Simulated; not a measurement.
# SrF2: the cost of one run

Computed with an electronic-structure code (DFT r2SCAN, scalar-relativistic, plane waves, PAW, unless a step's input says otherwise).

**1. The system as given**

The structure is cubic, space group Fm-3m (No. 225). The conventional cell has a = 5.800 Å, b = 5.800 Å, c = 5.800 Å, α = 90.00°, β = 90.00°, γ = 90.00°. Around Sr (site symmetry m-3m) lie 8 F at 2.51 Å. F (site symmetry -43m) has 4 Sr at 2.51 Å as nearest neighbours.

Coordinates:

```xyz
3
Lattice="0.0000 2.8998 2.8998 2.8998 0.0000 2.8998 2.8998 2.8998 0.0000" Properties=species:S:1:pos:R:3 pbc="T T T"
Sr    0.0000    0.0000    0.0000
F     1.4499    1.4499    1.4499
F     4.3497    4.3497    4.3497
```

The structure comes from the Crystallography Open Database.

**2. Strain and moves within the space group**

The change: strain xx, yy, zz, yz, xz, xy = -0.6, -0.6, -0.6, +0.0, +0.0, +0.0 %.

The input, input.yaml:

```yaml
crystal:
  lattice:
    - [0.0, 2.882169216, 2.882169216]
    - [2.882169216, 0.0, 2.882169216]
    - [2.882169216, 2.882169216, 0.0]
  atoms:
    - { symbol: Sr, position: [0.0, 0.0, 0.0] }
    - { symbol: F, position: [0.25, 0.25, 0.25] }
    - { symbol: F, position: [0.75, 0.75, 0.75] }
basis:
  ecutwfc: 500
kpoints:
  mp_grid: { grid: [8, 8, 8] }
hamiltonian:
  xc: r2scan
scf:
  occupations: { method: gaussian, width: 0.02 }
output:
  forces: true
  stress: true
  eigenvalues: true
```

The run is started by

```bash
> dft run input.yaml --threads 1 --pin off --max-ram 3584MiB --backend cpu --events-out ev --progress --plain --runs-dir out
```

**Question.** How long does this run take on 1 thread of Arm Neoverse V2, shared host, and how much memory does it need?

About 3 s, with a peak of 0.4 GiB.
